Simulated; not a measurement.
# Polymorphs of BeCd₂S₃

Computed with DFT PBE, scalar-relativistic, plane waves, PAW. All cells share a 420 eV cutoff and Γ-centred k meshes spaced at most about 0.3 Å⁻¹ (2π included). No spin polarisation.

Energies over the elements count from the elements' standard structures at the same level, with no fitted energy shifts.

All energies are static (0 K, no zero-point motion). The comparison covers the computed candidates alone. Kohn–Sham gaps at this level usually fall short of measured ones. The reference form of S is held partly by dispersion forces, which this level lacks.

Invented guesses were relaxed alike, and ends that match in structure were merged. ΔE counts from the first row. Coordination counts S atoms around Be and Cd (those within 1.25 times the shortest such distance or 1.15 times the sum of covalent radii; a plus sign parts nearer from farther groups). The ends were matched against large subsets of the Crystallography Open Database and the Materials Project, so a missing match doesn't prove that a structure is unreported.

| # | reached from | type and space group | atoms | Å³/atom | coordination | ΔE (meV/atom) | gap on mesh (eV) | in databases |
| --- | --- | --- | --- | --- | --- | --- | --- | --- |
| 1 | a cell proposed by chemical analogy | Cmc2_1 (No. 36) | 12 | 21.4 | Be 4, Cd 4 | 0 | 1.97 | no match |
| 2 | a cell proposed by chemical analogy | Cc (No. 9) | 12 | 21.4 | Be 4, Cd 4 | 16 | 1.82 | no match |
| 3 | a cell proposed by chemical analogy | Imm2 (No. 44) | 6 | 21.5 | Be 4, Cd 4 | 29 | 1.67 | no match |
| 4 | a cell proposed by chemical analogy | I-4m2 (No. 119) | 6 | 21.6 | Be 4, Cd 4 | 64 | 1.61 | no match |
| 5 | a cell proposed by chemical analogy | P3m1 (No. 156) | 6 | 21.9 | Be 1+3, Cd 4 | 110 | 1.54 | no match |

The lowest: Space group Cmc2_1 (No. 36), orthorhombic, a = 11.813 Å, b = 6.832 Å, c = 6.353 Å. Be is surrounded by 4 S at 2.12–2.17 Å; Cd has 4 S at 2.56 Å; around S on a site of symmetry 1 lie 1 Be at 2.12 Å and 3 Cd at 2.56 Å; around S on a site of symmetry m lie 2 Be at 2.13–2.17 Å and 2 Cd at 2.56 Å. Its energy over the elements is −0.768 eV/atom. It lies below the elements, which doesn't yet make it stable against other compounds or structures. An observed structure of this formula, if there is one, may be missing.

Space group Cmc2_1 (No. 36). a = 11.813 Å, b = 6.832 Å, c = 6.353 Å, α = 90.00°, β = 90.00°, γ = 90.00°
```tsv
atom	site	symmetry	x	y	z
Be	4a	m..	0.5000	0.6528	0.4985
Cd	8b	1	0.6590	0.1736	0.4955
S	8b	1	0.6459	0.8104	0.5936
S	4a	m..	0.5000	0.3781	0.6579
```

The second: Space group Cc (No. 9), monoclinic, a = 6.762 Å, b = 11.931 Å, c = 6.680 Å, β = 107.9°. Be has 4 S at 2.12–2.20 Å; Cd on its first site is surrounded by 4 S at 2.54–2.57 Å; Cd on its second site has 4 S at 2.54–2.56 Å; around S on its first site lie 1 Be at 2.12 Å and 3 Cd at 2.54–2.56 Å; 2 more sites not described. Counting S atoms around Be and Cd, the first and the second both have Be 4, Cd 4. Cells relaxed within their symmetry can be saddle points.

```yaml
crystal:
  lattice:
    - [3.38104, -5.96569, 0.00000]
    - [3.38104, 5.96569, 0.00000]
    - [-2.05158, 0.00000, 6.35742]
  atoms:
    - { symbol: Be, position: [0.07192, 0.92066, 0.49370] }
    - { symbol: Be, position: [0.92066, 0.07192, 0.99370] }
    - { symbol: Cd, position: [0.40939, 0.58100, 0.49835] }
    - { symbol: Cd, position: [0.76345, 0.24304, 0.49944] }
    - { symbol: Cd, position: [0.58100, 0.40939, 0.99835] }
    - { symbol: Cd, position: [0.24304, 0.76345, 0.99944] }
    - { symbol: S, position: [0.75304, 0.58245, 0.39674] }
    - { symbol: S, position: [0.03873, 0.16058, 0.33874] }
    - { symbol: S, position: [0.33730, 0.88843, 0.39804] }
    - { symbol: S, position: [0.58245, 0.75304, 0.89674] }
    - { symbol: S, position: [0.16058, 0.03873, 0.83874] }
    - { symbol: S, position: [0.88843, 0.33730, 0.89804] }
```

Some structure types and database cells were kept out of the candidates from the start, so a known form may be missing.
